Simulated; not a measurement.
## BeTe6: start and end of a relaxation

The cell of BeTe6 is invented: species swapped into a database cell of WCl6 (R-3, No. 148), with Be on the W sites and Te on the Cl sites. The dimensions are guesses.

start.cif

```cif
data_structure
_symmetry_space_group_name_H-M 'P 1'
_symmetry_Int_Tables_number 1
_cell_length_a 6.9990
_cell_length_b 6.9990
_cell_length_c 6.9990
_cell_angle_alpha 55.315
_cell_angle_beta 55.315
_cell_angle_gamma 55.315
_cell_volume 216.04
loop_
_atom_site_label
_atom_site_type_symbol
_atom_site_fract_x
_atom_site_fract_y
_atom_site_fract_z
_atom_site_occupancy
Be1 Be 0.00000 0.00000 0.00000 1
Te1 Te 0.77519 0.37630 0.08190 1
Te2 Te 0.22481 0.62370 0.91810 1
Te3 Te 0.37630 0.08190 0.77519 1
Te4 Te 0.08190 0.77519 0.37630 1
Te5 Te 0.62370 0.91810 0.22481 1
Te6 Te 0.91810 0.22481 0.62370 1
```

Computed with DFT PBE, scalar-relativistic, plane waves, PAW. Cutoff 420 eV, Gaussian smearing, Γ-centred meshes. Cell and atoms relax first on a coarse mesh, the cell is then made exact in the group found at 0.06 to 0.08 Å, and last on a converged mesh; the steps can't lower the symmetry of their start. No spin polarisation.

end.cif

```cif
data_structure
_symmetry_space_group_name_H-M 'P 1'
_symmetry_Int_Tables_number 1
_cell_length_a 6.2391
_cell_length_b 6.2391
_cell_length_c 6.2391
_cell_angle_alpha 75.278
_cell_angle_beta 75.278
_cell_angle_gamma 75.278
_cell_volume 222.46
loop_
_atom_site_label
_atom_site_type_symbol
_atom_site_fract_x
_atom_site_fract_y
_atom_site_fract_z
_atom_site_occupancy
Be1 Be 0.00000 0.00000 0.00000 1
Te1 Te 0.80287 0.39928 0.07106 1
Te2 Te 0.19713 0.60072 0.92894 1
Te3 Te 0.39928 0.07106 0.80287 1
Te4 Te 0.07106 0.80287 0.39928 1
Te5 Te 0.60072 0.92894 0.19713 1
Te6 Te 0.92894 0.19713 0.60072 1
```

The symmetry stays R-3 (No. 148). The volume per atom grows by 3.0 %, from 30.9 to 31.8 Å³. The shortest distance goes from 2.39 Å (Be–Te) to 2.58 Å (Be–Te). The ratio c/a of the conventional cell changes by a factor of 0.64.

```json
{
  "Volume per atom": "31.78 Å³",
  "Density": "5.78 g/cm³",
  "Formation energy": "+0.17 eV/atom",
  "Gap on the 6×6×6 mesh of the 7-atom cell": "0 eV (a metal)"
}
```

The zero of energy is the elements' standard structures at the same level; no fitted shifts are applied. A positive value: parting into the elements would lower its energy.

The last run used Gaussian smearing of 0.01 eV. Spin–orbit coupling, which can matter for Te, is left out. The reference form of Te is held partly by dispersion forces, which this level lacks. A structure relaxed within its symmetry needn't be a true minimum. Another cell of the same search, in P-42m, lies 113 meV/atom lower, so this cell isn't the stable form at this level.

Run times: 3 of the runs behind this (PBE cell relaxation; inputs of 7 atoms) needed 73 s to 5.1 min of wall time each, on one thread of Arm Neoverse V2. Launch command: `dft run input.yaml --threads 1 --pin off --max-ram 2560MiB --backend cpu --events-out ev --progress --plain --runs-dir out`. The hosts were shared, and the program was a development build.
